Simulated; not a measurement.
Band table of GeSe$_{2}$ (1T layer)

```yaml
crystal:
  lattice:
    - [3.56213, 0.00000, 0.00000]
    - [-1.78106, 3.08489, 0.00000]
    - [0.00000, 0.00000, 19.02050]
  atoms:
    - { symbol: Ge, position: [0.00000, 0.00000, 0.50000] }
    - { symbol: Se, position: [0.33333, 0.66667, 0.57940] }
    - { symbol: Se, position: [0.66667, 0.33333, 0.42060] }
```

The layer was relaxed from a prototype, whose stability wasn't tested.

All numbers are PBEsol results (scalar-relativistic) from the program, with a Γ-centred 12×12×1 k mesh, Fermi–Dirac smearing of 0.05 eV, no spin polarisation. Methods: PAW: frozen-core files, cutoff 420 eV.

The PAW files were made under PBE. Where bands touch without spin–orbit coupling, it can open a gap.

Path points, in fractions of the reciprocal vectors: Γ (0.000, 0.000, 0.000), M (0.500, 0.000, 0.000), K (0.333, 0.333, 0.000). Levels in eV from the Fermi level; bands 11 to 26, counted from the lowest band of the run. The gap is zero.

```
# k(1/Å) point b11 b12 b13 b14 b15 b16 b17 b18 b19 b20 b21 b22 b23 b24 b25 b26
0.000 Γ -24.78 -24.78 -24.76 -24.76 -24.76 -14.93 -13.06 -6.73 -1.78 -0.59 -0.59 -0.14 -0.14 1.29 3.20 4.12
0.255 - -24.79 -24.78 -24.76 -24.76 -24.76 -14.73 -12.93 -6.73 -2.22 -1.69 -1.22 -1.10 0.01 2.03 3.60 4.50
0.509 - -24.79 -24.78 -24.76 -24.76 -24.75 -14.17 -12.58 -7.05 -4.04 -2.59 -2.04 -1.37 -0.18 1.24 4.05 5.16
0.764 - -24.80 -24.77 -24.77 -24.75 -24.75 -13.34 -12.27 -7.98 -5.10 -3.14 -2.61 -1.20 -0.46 0.22 4.08 4.74
1.018 M -24.80 -24.77 -24.77 -24.75 -24.74 -12.69 -12.35 -8.53 -5.54 -3.04 -2.81 -1.30 -0.57 -0.12 3.90 4.93
1.165 - -24.80 -24.77 -24.77 -24.75 -24.74 -12.65 -12.32 -8.55 -5.48 -3.25 -3.08 -1.28 -0.89 0.31 4.39 4.98
1.312 - -24.80 -24.78 -24.76 -24.75 -24.74 -12.53 -12.24 -8.61 -5.27 -3.98 -3.32 -1.38 -1.23 0.92 4.79 5.04
1.459 - -24.79 -24.78 -24.76 -24.76 -24.74 -12.38 -12.17 -8.74 -4.95 -4.48 -3.85 -1.52 -1.22 1.12 4.75 5.17
1.606 K -24.79 -24.79 -24.76 -24.76 -24.74 -12.21 -12.21 -8.81 -4.63 -4.63 -4.31 -1.36 -1.36 1.09 5.02 5.02
1.900 - -24.79 -24.78 -24.76 -24.76 -24.75 -12.92 -12.11 -8.31 -4.96 -4.20 -3.26 -1.90 -0.89 1.38 4.22 5.67
2.194 - -24.79 -24.78 -24.76 -24.76 -24.75 -13.93 -12.45 -7.24 -4.00 -3.69 -2.03 -1.42 -0.83 1.81 4.25 5.11
2.488 - -24.79 -24.78 -24.76 -24.76 -24.75 -14.67 -12.88 -6.75 -2.32 -2.03 -1.68 -0.55 -0.38 2.10 4.03 4.03
2.782 Γ -24.78 -24.78 -24.76 -24.76 -24.76 -14.93 -13.06 -6.73 -1.78 -0.59 -0.59 -0.14 -0.14 1.29 3.20 4.12
```

The run behind this (3 atoms in its input) took 5.7 s of wall time on one thread of AMD EPYC 9R45 (Zen 5), with a peak memory of 0.56 GiB. The command was `dft run input.yaml --threads 1 --pin off --max-ram 3584MiB --backend cpu --events-out ev --progress --plain --runs-dir out`. The host was shared, so the time is rough. The program was a development build.
